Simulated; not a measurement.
An input:

```yaml
crystal:
  lattice:
    - [-1.5303739817, 1.5303739817, 1.5303739817]
    - [1.5303739817, -1.5303739817, 1.5303739817]
    - [1.5303739817, 1.5303739817, -1.5303739817]
  atoms:
    - { symbol: Ir, position: [0.0, 0.0, 0.0] }
hamiltonian:
  xc: lda
  pseudopotentials:
    kind: paw_fr
    paw:
      Ir: "pseudopotentials/Ir.paw"
basis:
  ecutwfc: 420
  fft_grid_basis: typed
kpoints:
  mp_grid: { grid: [14, 14, 14], shift: [0, 0, 0] }
magnetization:
  noncollinear: true
  spin_orbit: true
scf:
  occupations: { method: fermi_dirac, width: 0.1 }
```

Output

```
Warning: the record states the generating functional pbe (its physics header spells it `PBE`), which answers neither for hamiltonian.xc's functional nor for the lda family's — results may be inconsistent (PPs are generated against a specific XC)
Engine: dft, aarch64-unknown-linux-gnu
Pseudopotentials: kind: paw_fr
Pseudopotential: Ir, paw_fr, valence charge 17, recommended cutoff 420 eV (normal) 
Functional definition: SPW92
  exchange = slater_x
  correlation = pw_c
non-collinear run that drives no moment, with spin-orbit: no starting moment large enough to seed its density (crystal.atoms[].spin), no starting occupations that ask for one, no magnetisation constraint and no magnetic field, so the semilocal B_xc is pinned to zero
Crystal: 1 atoms, lattice volume = 14.337 Å³
Basis set: ecut = 420 eV, 321 PW (Γ)
Bands: 26, of which v1, the nominal top of the filled ones, is band 17 counted from 1 (16 counted from 0)
Symmetry: 48 space group operations + 48 with time reversal
Magnetic group: BNS 229.141 (UNI 1643), of the structure as read, at distance tolerance 2.4e-5 Å
k-points: 104 of 2744
Projection manifold: j_resolved (fully-relativistic pseudo-atomic orbitals)
Non-local potential: Ir, projectors of the file, l = 0: 3, l = 1: 4, l = 2: 4, l = 3: 2
PAW form: soft (Blöchl's): semilocal exchange-correlation on the pseudo side does not see the compensation charge
PAW frozen core: Ir, regenerated for the run's functional, and the local potential with it (the file was generated under x = pbe(κ = 0.804, μ = 0.2195149727645171), c = pbe(β = 0.06672455060314922))
PAW one-centre angular grid: Ir, 590 points (default); XC on 64 Gauss nodes
Initial density: superposition of atomic densities (chi_scale 0.1, normalization cell)
Initial wavefunctions: pseudopotential atomic-orbital guess
Functional: x = slater, c = lda
SCF iter   1: F=—  HF=-11693.450285 eV  |F-HF|=—  |Δ(HF+E_count)|=         —  Δρ=3.51e-2  dr2=1.26e-1  dr2_m=0.00e0 (ungated)  ethr=3.10e-3  |M|=0.00e0 ∫|m|=0.00e0 μB  |m|>n=0.0e0 m-floor=0.0e0 τ_xc=0.0e0  β_m=0.30  ⟨swp⟩=6.0  Hψ=6444  notcnv=0  defer=74
SCF iter   2: F=—  HF=-11693.408987 eV  |F-HF|=—  |Δ(HF+E_count)|=   4.13e-2  Δρ=1.91e-2  dr2=2.36e-2  dr2_m=0.00e0 (ungated)  ethr=7.39e-4  |M|=0.00e0 ∫|m|=0.00e0 μB  |m|>n=0.0e0 m-floor=0.0e0 τ_xc=0.0e0  β_m=0.41  ⟨swp⟩=2.2  Hψ=2122  notcnv=0  defer=254
SCF iter   3: F=—  HF=-11693.398870 eV  |F-HF|=—  |Δ(HF+E_count)|=   1.01e-2  Δρ=6.72e-3  dr2=1.30e-3  dr2_m=0.00e0 (ungated)  ethr=1.39e-4  |M|=0.00e0 ∫|m|=0.00e0 μB  |m|>n=0.0e0 m-floor=0.0e0 τ_xc=0.0e0  β_m=0.63  ⟨swp⟩=2.0  Hψ=1719  notcnv=0  defer=254
SCF iter   4: F=—  HF=-11693.397991 eV  |F-HF|=—  |Δ(HF+E_count)|=   8.78e-4  Δρ=2.60e-4  dr2=5.94e-6  dr2_m=0.00e0 (ungated)  ethr=7.63e-6  |M|=0.00e0 ∫|m|=0.00e0 μB  |m|>n=0.0e0 m-floor=0.0e0 τ_xc=0.0e0  β_m=0.76  ⟨swp⟩=1.0  Hψ=1231  notcnv=0  defer=254
SCF iter   5: F=—  HF=-11693.397985 eV  |F-HF|=—  |Δ(HF+E_count)|=   6.17e-6  Δρ=4.89e-5  dr2=1.18e-7  dr2_m=0.00e0 (ungated)  ethr=3.49e-8  |M|=0.00e0 ∫|m|=0.00e0 μB  |m|>n=0.0e0 m-floor=0.0e0 τ_xc=0.0e0  β_m=0.86  ⟨swp⟩=2.1  Hψ=2001  notcnv=0  defer=254
SCF iter   6: F=-11693.397985 eV  HF=-11693.397985 eV  |F-HF|=2.86e-10  |Δ(HF+E_count)|=   4.50e-8  Δρ=3.28e-6  dr2=4.73e-10  dr2_m=0.00e0 (ungated)  ethr=5.88e-10  |M|=0.00e0 ∫|m|=0.00e0 μB  |m|>n=0.0e0 m-floor=0.0e0 τ_xc=0.0e0  ⟨swp⟩=2.0  Hψ=2642  notcnv=0
SCF 1 converged in 6 iterations: F = -11693.397985 eV  dr2 = 4.73e-10
SCF converged after 6 iterations
Magnetization: |M| = 0.0000 μB,  M = (+0.0000, +0.0000, +0.0000) μB
Absolute magnetization: 0.0000 μB (∫|m|)
  site 0: m = (+0.0000, +0.0000, +0.0000) μB, |m| = 0.0000 μB  (R = 1.09 Å)
Free energy (F): -11693.397985 eV
Harris-Foulkes:  -11693.397985 eV  (|F-HF|=2.86e-10)
Internal energy: -11693.334566 eV  (E = F + TS)
E sigma→0 (E₀):  -11693.366275 eV
Entropy (-TS):   -0.063419 eV (-63.419 meV/atom)
Fermi energy:    24.933530 eV
--- Per-component energies (eV) ---
  E_band       = -96.643299
  E_kinetic    = 624.048406
  E_local      = -1086.972762  (includes V_loc(G=0)·N_el)
  E_nonlocal   = 72.543958
  E_hartree    = 414.694131
  E_xc         = -266.187661
  E_vxc        = -299.682264  (∫ρ·V_xc dr)
  E_paw        = -8977.868197  (= ΣΔE_a)
  E_vpaw       = -235.968544  (= ΣTr[D̂ρ^β])
  E_aug_tail   = 0.000054  (compensation charges beyond the density's cutoff)
  E_ewald      = -2474.013091
  E_core_change = 0.420597  (= ΣΔE_core)
  E_smearing   = -0.063419  (= −TS)
  E_closure    = -0.000000  (closes the sum)
  Σ components = -11693.397985   (vs F -11693.397985, Δ=0.00e0)
```

Time and hardware: the run behind this took 2 s of wall time on 2 threads of Arm Neoverse V1. The host was shared, so the time is rough. The program was a development build.
